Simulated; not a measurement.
Ca started on an In site next to an As vacancy in zincblende InAs, 63 atoms, charge +1

All numbers come from an electronic-structure code (PAW, plane waves, no spin–orbit coupling) at the single k point (¼, ¼, ¼) without its symmetry partners. The atoms were relaxed with PBEsol in a fixed cell; other functionals are single points on those atoms unless said otherwise. The valence top and gap of the host come from its small cell on a dense mesh, with the band extrema sought between the mesh points, lined up by the mean potential, PBEsol gap 0.00 eV, r²SCAN gap 0.14 eV. The charge correction uses an assumed dielectric constant of 15.1.

Relaxed structure:

```
In Ca As
1.0
    12.17468    0.00000    0.00000
     0.00000   12.17468    0.00000
     0.00000    0.00000   12.17468
In Ca As
31 1 31
Direct
  0.00002 0.00061 0.00020
  0.99977 0.00047 0.49823
  0.99983 0.49877 0.00014
  0.99888 0.50033 0.49978
  0.49784 0.99998 0.99955
  0.49862 0.99969 0.49965
  0.49869 0.50020 0.99927
  0.24943 0.25027 0.99973
  0.25111 0.25217 0.50125
  0.25171 0.74896 0.99706
  0.25068 0.74731 0.49532
  0.74840 0.25187 0.99788
  0.74598 0.25090 0.49499
  0.74910 0.75050 0.00208
  0.74682 0.74912 0.51036
  0.24946 0.00014 0.24982
  0.25161 0.99759 0.74856
  0.25115 0.50164 0.25179
  0.25072 0.49558 0.74684
  0.74833 0.99831 0.25144
  0.74915 0.00243 0.75008
  0.74602 0.49539 0.25058
  0.74749 0.51015 0.74913
  0.99946 0.25030 0.24981
  0.99730 0.25206 0.74872
  0.99720 0.74913 0.25168
  0.00187 0.74999 0.74940
  0.50080 0.25200 0.25147
  0.49463 0.25075 0.74628
  0.49471 0.74681 0.25037
  0.51429 0.74513 0.74446
  0.53196 0.53279 0.53229
  0.12445 0.12524 0.12479
  0.12427 0.12484 0.62442
  0.12433 0.62495 0.12441
  0.12542 0.62418 0.62376
  0.62364 0.12470 0.12423
  0.62337 0.12560 0.62364
  0.62340 0.62410 0.12522
  0.37406 0.37511 0.12451
  0.37793 0.37874 0.61936
  0.37359 0.87431 0.12380
  0.37820 0.86890 0.62362
  0.87366 0.37456 0.12395
  0.86850 0.37819 0.62292
  0.87436 0.87521 0.12541
  0.87499 0.87599 0.62677
  0.37403 0.12506 0.37455
  0.37359 0.12429 0.87388
  0.37787 0.61998 0.37819
  0.37830 0.62409 0.86822
  0.87365 0.12442 0.37403
  0.87441 0.12586 0.87474
  0.86829 0.62354 0.37791
  0.87514 0.62741 0.87562
  0.12385 0.37523 0.37476
  0.12360 0.37458 0.87391
  0.12361 0.87430 0.37408
  0.12506 0.87505 0.87458
  0.61896 0.37864 0.37821
  0.62209 0.37754 0.86967
  0.62218 0.87007 0.37722
  0.62577 0.87515 0.87468
```

Chemical potentials μ are those of reference phases of the elements at zero temperature by the same functional (the usual solids, diamond for C, grey Sn, and the molecules H2, N2, O2, F2, Cl2, Br2 and S8).

```tsv
functional	E(defect) − E(host) − Σ nμ + q·E_VBM (eV)	monopole (eV)	alignment (eV)	formation energy at E_F = VBM (eV)	moment (μB)	wall time, shared host
PBEsol	0.98	0.11	-0.17	0.92	0.8	77 s on NVIDIA H100 (relaxation)
r²SCAN	1.29	0.11	-0.16	1.24	1.0	24 s on NVIDIA H100
```

(1) How does the monopole term follow by hand for this cubic cell?

r²SCAN one-electron levels near the gap (the ten most localised at most), from the host's valence top, not corrected for the charge's images:

| level (eV) | spin | filling | atoms sharing it | element of the atom with most weight |
| --- | --- | --- | --- | --- |
| -0.28 | up | 1.00 | 39.4 | spread |
| -0.27 | up | 0.99 | 39.1 | spread |
| -0.23 | down | 0.55 | 37.1 | spread |
| -0.22 | down | 0.46 | 37.0 | spread |

The charge may sit partly in a band of the host, at the cell's one k point and not at the band edge; then the formation energy is too high and the charge correction doesn't apply as it stands.

All elements are taken at their own reference at once; growth conditions shift these energies, within the limits that competing phases set.

One k point and a cell of this size can leave errors of several tenths of an eV in such numbers.

## Answers

(1) q²·α·e²/(4πε₀)/(2εL) with the Madelung constant α = 2.837 and e²/4πε₀ = 14.40 eV·Å: 1 × 2.837 × 14.40 / (2 × 15.1 × 12.175) = 0.11 eV.
